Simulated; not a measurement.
One input, then a changed one: CdTe (rocksalt type)

First run: DFT, r2SCAN, all-electron LAPW, scalar-relativistic.

Command: `dft run input.yaml --threads 1 --pin off --max-ram 2048MiB --backend cpu --events-out ev --progress --plain --runs-dir out` It took 70 s on 1 thread of Arm Neoverse V1, on a shared host, peak memory 0.67 GiB.

```yaml
crystal:
  lattice:
    - [0.0, 2.2410600432, 2.2410600432]
    - [2.2410600432, 0.0, 2.2410600432]
    - [2.2410600432, 2.2410600432, 0.0]
  atoms:
    - { symbol: Cd, position: [0.0, 0.0, 0.0] }
    - { symbol: Te, position: [0.5, 0.5, 0.5] }
kpoints:
  mp_grid: { grid: [13, 13, 13] }
  band_path:
    path:
      - [0.0, 0.0, 0.0]
      - [0.5, 0.0, 0.5]
      - [0.625, 0.25, 0.625]
      - [0.375, 0.375, 0.75]
      - [0.0, 0.0, 0.0]
      - [0.5, 0.5, 0.5]
      - [0.5, 0.25, 0.75]
      - [0.5, 0.0, 0.5]
    npoints: 8
scf:
  occupations: { method: fermi_dirac, width: 0.08 }
hamiltonian:
  xc: r2scan
  pseudopotentials: { kind: all_electron, lapw: { basis_error: 0.001 } }
output:
  forces: true
  stress: true
  eigenvalues: true
  populations: true
  dos: { projected: true, de: 0.2, e_range: [-14, 8] }
```

The cell comes from a relaxation on PAW files under the same functional, begun from a prototype that needn't be the stable phase.

This run: volume at 0.4 of the series' base cell.

It converges in 10 SCF iterations at a pressure of 431.4 GPa.

The input is then changed:

```diff
 scf:
-  occupations: { method: fermi_dirac, width: 0.08 }
+  occupations: { method: cold, width: 0.15 }
+  lower_state_search: full
 hamiltonian:
   pseudopotentials: { kind: all_electron, lapw: { basis_error: 0.001 } }
+  dispersion: d3bj
 output:
   populations: true
-  dos: { projected: true, de: 0.2, e_range: [-14, 8] }
```

**Question.** Predict the outcome of the changed run.

**Answer.** It converges in 10 SCF iterations at a pressure of 424.1 GPa. More than one line changes, and not each need have an effect.
